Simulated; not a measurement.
An ordered 4-atom cell of BiB2P on the zincblende lattice (R3m), relaxed with r2SCAN. Space group R3m (No. 160), trigonal; conventional cell a = 3.545 Å, c = 17.534 Å, 15.90 Å³ an atom. Around P lie 4 B at 1.92–2.13 Å; around Bi lie 4 B at 2.25–2.39 Å and 6 Bi at 3.54 Å; around B lie 3 P at 2.13 Å and 1 Bi at 2.39 Å; around B lie 1 P at 1.92 Å and 3 Bi at 2.25 Å.

```xyz
4
Lattice="1.7723 1.0232 5.8446 -1.7723 1.0232 5.8446 0.0000 -2.0465 5.8446" Properties=species:S:1:pos:R:3 pbc="T T T"
P     0.0000    0.0000    0.0498
Bi    0.0000    0.0000    8.7534
B     0.0000    0.0000   11.1482
B     0.0000    0.0000    1.9657
```

3 runs of a plane-wave code on this cell differ in the functional (and in the settings that go with it). Levels are in eV from each run's valence top; v1 is the last filled band, c1 the first empty one.

Run A, mean stress +1.3 GPa (compression positive):
```
point     v5     v3     v1    c1    c2    c3
    Γ  -3.04  -1.20   0.00  0.66  1.93  2.10
    T  -4.93  -2.90  -0.64  0.48  2.77  2.77
   H₂  -8.01  -5.41  -3.24  1.08  2.05  4.51
```

Run B, mean stress 0.0 GPa (compression positive):
```
point     v5     v3     v1    c1    c2    c3
    Γ  -3.26  -1.27   0.00  0.76  2.13  2.21
    T  -5.21  -3.10  -0.69  0.60  2.94  2.94
   H₂  -8.53  -5.68  -3.44  1.22  2.23  4.87
```

Run C, mean stress -1.8 GPa (compression positive):
```
point     v5     v3     v1    c1    c2    c3
    Γ  -3.41  -1.35   0.00  1.26  2.71  2.74
    T  -5.43  -3.25  -0.69  1.08  3.50  3.50
   H₂  -8.98  -5.97  -3.55  1.64  2.62  5.40
```

Problem. Match the runs to PBE, r2SCAN, HSE06.

Solution. A is PBE, B is r2SCAN, C is HSE06. In order of the gap: PBE 0.01, r2SCAN 0.09, HSE06 0.49 eV. The stress vanishes for r2SCAN, which relaxed the cell.

The cell comes from a prototype generator: it can be a known phase or a hypothetical one. Spin polarisation is off.

Spin-orbit coupling is left out; in compounds of Pb, Bi, Tl or Hg it can lower a gap by up to about 1 eV, split its edges or invert the bands.

The program warns that its thresholds are loose for a hybrid's stress.

Gaps or overlaps of about a tenth of an eV are at the limit of these meshes: between the points read a gap can be smaller or closed.

Wall times with 4 atoms in the input: PBE band structure, 7.2 s; r2SCAN single point, 15 s; PBE relaxation, 36 s; r2SCAN relaxation, 48 s; HSE06 single point, 3.4 min. They ran on 2 threads of Arm Neoverse V1. Launch command: `dft run input.yaml --threads 2 --pin off --max-ram 2211MiB --backend cpu --events-out ev --progress --plain --runs-dir out`. Each time covers all that its run computed. The hosts were shared with other jobs. The program was a development build.
